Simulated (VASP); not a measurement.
## AlP in VASP 6.6.1, relaxation

INCAR

```
NBANDS = 11
LCHARG = .FALSE.
SIGMA = 0.02
IBRION = 1
ISMEAR = -1
EDIFFG = -5E-3
LWAVE = .FALSE.
POTIM = 5
EDIFF = 1E-7
ENCUT = 600
NSW = 30
GGA = CA
LASPH = .TRUE.
ISIF = 3
LREAL = .FALSE.
PREC = Accurate
NELM = 83
```

KPOINTS

```
KPOINTS created by Atomic Simulation Environment
0
Gamma
8 8 8
0 0 0
```

POSCAR

```
Al P
 1.0000000000000000
     0.0000000000000000    2.7537906549114881    2.7537906549114881
     2.7537906549114881   -0.0000000000000000    2.7537906549114881
     2.7537906549114881    2.7537906549114881    0.0000000000000000
 Al  P
   1   1
Cartesian
  0.0000000000000000  0.0000000000000000 -0.0000000000000000
  1.3768953274557441  1.3768953274557441  1.3768953274557441
```

The recommended LDA PAW datasets give the neutral cell 8 valence electrons.

Command

```
mpirun -np 1 vasp_std
```

How does this run end, and what does it give?

It converged. Results: relaxed cell vector lengths 3.843, 3.843, 3.843 Å; relaxed cell volume 40.14 Å³.

OSZICAR

```
N       E                     dE             d eps       ncg     rms          rms(c)
DAV:   1     0.139814943220E+02    0.13981E+02   -0.34369E+03   638   0.637E+02
DAV:   2    -0.106638625285E+02   -0.24645E+02   -0.23531E+02   852   0.953E+01
DAV:   3    -0.118046120535E+02   -0.11407E+01   -0.11388E+01   808   0.200E+01
DAV:   4    -0.118148207189E+02   -0.10209E-01   -0.10208E-01   798   0.231E+00
DAV:   5    -0.118149595254E+02   -0.13881E-03   -0.13880E-03   803   0.255E-01    0.451E+00
DAV:   6    -0.114609437980E+02    0.35402E+00   -0.70469E-01   721   0.303E+00    0.278E+00
DAV:   7    -0.114007654759E+02    0.60178E-01   -0.21014E-01   783   0.179E+00    0.139E+00
DAV:   8    -0.113955083339E+02    0.52571E-02   -0.16714E-02   737   0.591E-01    0.192E-01
DAV:   9    -0.113953403927E+02    0.16794E-03   -0.12027E-03   743   0.174E-01    0.659E-02
DAV:  10    -0.113953562505E+02   -0.15858E-04   -0.43981E-05   778   0.343E-02    0.202E-02
...
DAV:   6    -0.114122136052E+02    0.80684E-07   -0.27277E-07   725   0.310E-03
   4 F= -.11412214E+02 E0= -.11412214E+02  d E =-.236023E-02
       N       E                     dE             d eps       ncg     rms          rms(c)
DAV:   1    -0.114131578496E+02   -0.94416E-03   -0.11511E-02   722   0.494E-01    0.123E-01
DAV:   2    -0.114127416566E+02    0.41619E-03   -0.96410E-04   704   0.137E-01    0.707E-02
DAV:   3    -0.114126608136E+02    0.80843E-04   -0.28828E-04   746   0.706E-02    0.187E-02
DAV:   4    -0.114126551636E+02    0.56500E-05   -0.85545E-06   734   0.159E-02    0.163E-02
DAV:   5    -0.114126525111E+02    0.26524E-05   -0.25885E-06   740   0.699E-03    0.613E-03
DAV:   6    -0.114126524754E+02    0.35720E-07   -0.10553E-07   458   0.202E-03
   5 F= -.11412652E+02 E0= -.11412652E+02  d E =-.438870E-03
```

```json
{"ionic step": "1", "ΔE (meV/atom)": "0.0", "volume (Å³)": "41.77", "largest force (eV/Å)": "0.000", "pressure (GPa)": "-3.30", "electronic steps": "13"}
{"ionic step": "2", "ΔE (meV/atom)": "3745.3", "volume (Å³)": "20.80", "largest force (eV/Å)": "0.000", "pressure (GPa)": "210.47", "electronic steps": "10"}
{"ionic step": "3", "ΔE (meV/atom)": "-7.2", "volume (Å³)": "40.78", "largest force (eV/Å)": "0.000", "pressure (GPa)": "-1.38", "electronic steps": "10"}
{"ionic step": "4", "ΔE (meV/atom)": "-8.4", "volume (Å³)": "40.39", "largest force (eV/Å)": "0.000", "pressure (GPa)": "-0.55", "electronic steps": "6"}
{"ionic step": "5", "ΔE (meV/atom)": "-8.6", "volume (Å³)": "40.14", "largest force (eV/Å)": "0.000", "pressure (GPa)": "0.01", "electronic steps": "6"}
```

One setting is odd (ionic step far too long), but here it hardly changes the result.

On sound settings the LDA relaxation ends at 40.14 Å³.

Run time: the VASP run behind this (2 atoms in its input) took 29 s (wall time) on one MPI rank of Intel Xeon Platinum 8488C. The host was shared, so the time is rough.
